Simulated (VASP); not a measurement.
# VASP 6.6.1 run: MgSe

INCAR

```
EDIFF = 1E-7
LWAVE = .FALSE.
LASPH = .TRUE.
PREC = Accurate
NBANDS = 16
ENCUT = 520
ISMEAR = -1
LCHARG = .FALSE.
METAGGA = MBJ
NELM = 120
NSW = 0
LREAL = .FALSE.
ISIF = 2
IBRION = -1
SIGMA = 0.02
```

KPOINTS

```
KPOINTS created by Atomic Simulation Environment
0
Gamma
8 8 8
0 0 0
```

POSCAR

```
Mg Se
 1.0000000000000000
     0.0000000000000000    3.0032769011000000    3.0032769011000000
     3.0032769011000000    0.0000000000000000    3.0032769011000000
     3.0032769011000000    3.0032769011000000    0.0000000000000000
 Mg  Se
   1   1
Cartesian
  0.0000000000000000  0.0000000000000000  0.0000000000000000
  1.5016384505499998  1.5016384505499998  1.5016384505499998
```

The recommended PBE PAW datasets give the neutral cell 8 valence electrons.

Command

```
mpirun -np 1 vasp_std
```

OSZICAR

```
N       E                     dE             d eps       ncg     rms          rms(c)
DAV:   1     0.173714648412E+03    0.17371E+03   -0.31779E+03   944   0.392E+02
DAV:   2     0.143797199667E+03   -0.29917E+02   -0.28637E+02  1240   0.763E+01
DAV:   3     0.142233628146E+03   -0.15636E+01   -0.15618E+01  1248   0.177E+01
DAV:   4     0.142225533807E+03   -0.80943E-02   -0.80941E-02  1160   0.147E+00
DAV:   5     0.142225471240E+03   -0.62567E-04   -0.62567E-04  1296   0.125E-01    0.699E+00
DAV:   6     0.143517556724E+03    0.12921E+01   -0.11970E+00  1024   0.483E+00    0.484E+00
DAV:   7     0.144121483656E+03    0.60393E+00   -0.42238E-01  1128   0.243E+00    0.329E+00
DAV:   8     0.145584861808E+03    0.14634E+01   -0.41890E-01  1024   0.249E+00    0.234E+00
DAV:   9     0.144645346021E+03   -0.93952E+00   -0.77637E-01  1048   0.341E+00    0.356E+00
DAV:  10     0.144797665712E+03    0.15232E+00   -0.42941E-01  1000   0.224E+00    0.118E+00
...
DAV:  49     0.144996397752E+03    0.20978E-05   -0.20016E-11   584   0.158E-05    0.381E-05
DAV:  50     0.144996397866E+03    0.11405E-06   -0.46924E-12   544   0.787E-06    0.292E-05
DAV:  51     0.144996397087E+03   -0.77846E-06    0.22057E-12   584   0.376E-06    0.211E-05
DAV:  52     0.144996395440E+03   -0.16476E-05   -0.41792E-12   552   0.427E-06    0.944E-06
DAV:  53     0.144996394040E+03   -0.14000E-05    0.59142E-13   584   0.469E-06    0.209E-06
DAV:  54     0.144996393733E+03   -0.30658E-06   -0.17180E-12   552   0.280E-06    0.256E-06
DAV:  55     0.144996393838E+03    0.10480E-06    0.41188E-12   584   0.116E-06    0.368E-06
DAV:  56     0.144996393639E+03   -0.19929E-06    0.11926E-12   568   0.731E-07    0.153E-06
DAV:  57     0.144996393731E+03    0.91746E-07    0.34285E-12   576   0.572E-07
   1 F= 0.14499639E+03 E0= 0.14499639E+03  d E =-.297842E-12
```

It converged. Results: gap between bands v and c on the k mesh 3.88 eV; least direct gap on the k mesh 3.88 eV. Band v is the last that the valence electrons fill when counted band by band, and c is the next.

The MBJ potential has no energy functional, so only its levels carry meaning.

On sound settings PBE gives a gap of 2.51 eV on its mesh and a pressure of -0.3 GPa for the intended cell.

The run took about 1.7 min on one core of a shared host (Intel Xeon Platinum 8488C) and held 0.19 GiB at most.
